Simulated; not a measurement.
# SrO2: a strain scan

Computed with an electronic-structure code (DFT PBE, scalar-relativistic, plane waves, PAW, unless a step's input says otherwise).

**1. The structure to begin with**

It takes space group I4/mmm (No. 139, tetragonal). The conventional cell has a = 3.550 Å, b = 3.550 Å, c = 6.550 Å, α = 90.00°, β = 90.00°, γ = 90.00°. Sr (site symmetry 4/mmm) has 10 O at 2.60 Å as nearest neighbours. Around O (site symmetry 4mm) lie 1 O at 1.35 Å.

As a file:

```
Sr O
1.0
    -1.77500    1.77500    3.27500
     1.77500   -1.77500    3.27500
     1.77500    1.77500   -3.27500
Sr O
1 2
Cartesian
  0.0000 0.0000 0.0000
  0.0000 0.0000 2.6004
  0.0000 0.0000 3.9496
```

No relaxation comes first: the listed cell is the starting point.

**2. The undisturbed cell**

input.yaml reads:

```yaml
crystal:
  lattice:
    - [-1.775, 1.775, 3.275]
    - [1.775, -1.775, 3.275]
    - [1.775, 1.775, -3.275]
  atoms:
    - { symbol: Sr, position: [0.0, 0.0, 0.0] }
    - { symbol: O, position: [0.397, 0.397, 0.0] }
    - { symbol: O, position: [0.603, 0.603, 0.0] }
basis:
  ecutwfc: 420
kpoints:
  mp_grid: { grid: [12, 12, 12] }
hamiltonian:
  xc: pbe
scf:
  occupations: { method: gaussian, width: 0.05 }
output:
  forces: true
  stress: true
  eigenvalues: true
```

The run is started by

```console
dft run input.yaml --threads 1 --pin off --max-ram 1228MiB --backend cpu --events-out ev --progress --plain --runs-dir out
```

**Question.** How long does this run take on 1 thread of an Arm CPU, shared host, and how much memory does it need?

About 6.2 s, with a peak of 0.36 GiB.
